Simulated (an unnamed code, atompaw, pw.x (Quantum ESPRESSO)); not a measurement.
From atom to crystal: PAW (atompaw) potential for Pd

```json
{"Element": "Pd", "Generator": "atompaw 4.2.0.5", "Type": "PAW", "Functional": "PBEsol", "Relativity": "scalar-relativistic", "Frozen core": "[Kr]", "Valence charge": "10", "Reference configuration": "4d10 5s0", "Partial waves": "5s (bound, empty): rc 2.42 bohr; 5s channel at 0.45 Ry: rc 2.88 bohr; 5p channel at 0.45 Ry: rc 2.88 bohr; 5p channel at 2.6 Ry: rc 2.88 bohr; 4d (bound): rc 2.88 bohr; 4d channel at 1.6 Ry: rc 2.88 bohr", "Local potential": "bessel scheme, radius 2.00 bohr", "Core correction": "smooth core density matched at 1.90 bohr", "Augmentation charge": "sinc compensation charge, radius 2.56 bohr; PAW radius 2.88 bohr; waves and projectors: custom polynom2 7 10 vanderbiltortho"}
```

Atomic tests: cutoffs needed: 25 Ry and 55 Ry (the cutoffs (Ry, on a coarse ladder) from which the occupation-weighted sum of valence levels, in a spherical-Bessel basis at the reference potential, stays within 10 and 1 mRy of its value at 400 Ry); ghost test: no extra level below or beside the all-electron valence levels (s, p, d, f tested) (spherical-Bessel basis up to 400 Ry, 20 bohr box); lowest eigenvalue of the overlap operator: 0.83 (s channel).

Crystal test: bcc Pd in pw.x 7.5, no spin, 15³ k-points, Fermi–Dirac smearing 0.01 Ry, cutoffs 70/700 Ry. The lattice is a test structure that the element need not adopt, and mesh and smearing are coarse.

pw.x input:

```
&control
  calculation='scf', prefix='x', pseudo_dir='./', outdir='./tmp', tstress=.true., disk_io='none'
/
&system
  ibrav=0, nat=1, ntyp=1, ecutwfc=70, ecutrho=700, nbnd=12,
  occupations='smearing', smearing='fd', degauss=0.01
/
&electrons
  conv_thr=1e-09, mixing_beta=0.4, electron_maxstep=70
/
ATOMIC_SPECIES
Pd 1.0 Pd.UPF
CELL_PARAMETERS angstrom
  -1.54343390 1.54343390 1.54343390
  1.54343390 -1.54343390 1.54343390
  1.54343390 1.54343390 -1.54343390
ATOMIC_POSITIONS crystal
Pd 0.0000 0.0000 0.0000
K_POINTS automatic
15 15 15 0 0 0
```

```bash
pw.x < Pd.scf.in > Pd.scf.out
```

Task: How does the run end?

Result: It converges; the pressure is 10.31 GPa against -0.15 GPa from all-electron LAPW. The largest radius (2.88 bohr) exceeds half the bond length (2.53 bohr), so the spheres overlap, which is one possible source of error among others. This is a poor potential for the solid. The log shows:

```
     total energy              =    -326.19316194 Ry
     estimated scf accuracy    <       0.00176303 Ry
     iteration #  3     ecut=    70.00 Ry     beta= 0.40
     c_bands:  1 eigenvalues not converged
     c_bands:  1 eigenvalues not converged
     c_bands:  1 eigenvalues not converged
     c_bands:  1 eigenvalues not converged
     [... 21 repeated lines left out ...]
     total energy              =    -326.19721424 Ry
     estimated scf accuracy    <       0.00072746 Ry
     iteration #  4     ecut=    70.00 Ry     beta= 0.40
     [... 1 repeated lines left out ...]
     total energy              =    -326.19746913 Ry
     estimated scf accuracy    <       0.00024233 Ry
     [... 2 iterations left out ...]
     iteration #  7     ecut=    70.00 Ry     beta= 0.40
     total energy              =    -326.19749970 Ry
     estimated scf accuracy    <       0.00000005 Ry
     iteration #  8     ecut=    70.00 Ry     beta= 0.40
     total energy              =    -326.19749970 Ry
     estimated scf accuracy    <          3.2E-09 Ry
     iteration #  9     ecut=    70.00 Ry     beta= 0.40
     total energy              =    -326.19749970 Ry
     estimated scf accuracy    <          1.3E-09 Ry
     iteration # 10     ecut=    70.00 Ry     beta= 0.40
     the Fermi energy is    14.4292 ev
!    total energy              =    -326.19749970 Ry
     estimated scf accuracy    <          6.9E-11 Ry
     smearing contrib. (-TS)   =      -0.00530516 Ry
     The total energy is F=E-TS. E is the sum of the following terms:
     one-electron contribution =      10.90473927 Ry
     hartree contribution      =       7.13373628 Ry
     xc contribution           =     -13.49686187 Ry
     ewald contribution        =     -62.38684425 Ry
     one-center paw contrib.   =    -268.34696398 Ry
     convergence has been achieved in  10 iterations
          total   stress  (Ry/bohr**3)                   (kbar)     P=      103.06
     Message from routine punch:
     Nothing written, as per user request (disk_io='none')
```

Time and hardware: one of the runs behind this, made with atompaw, needed 4.3 s (wall time) on one thread of Intel Xeon Platinum 8488C. Launch command: `atompaw < Pd.input > Pd.log`. The machine was shared with other jobs, which can slow a run.
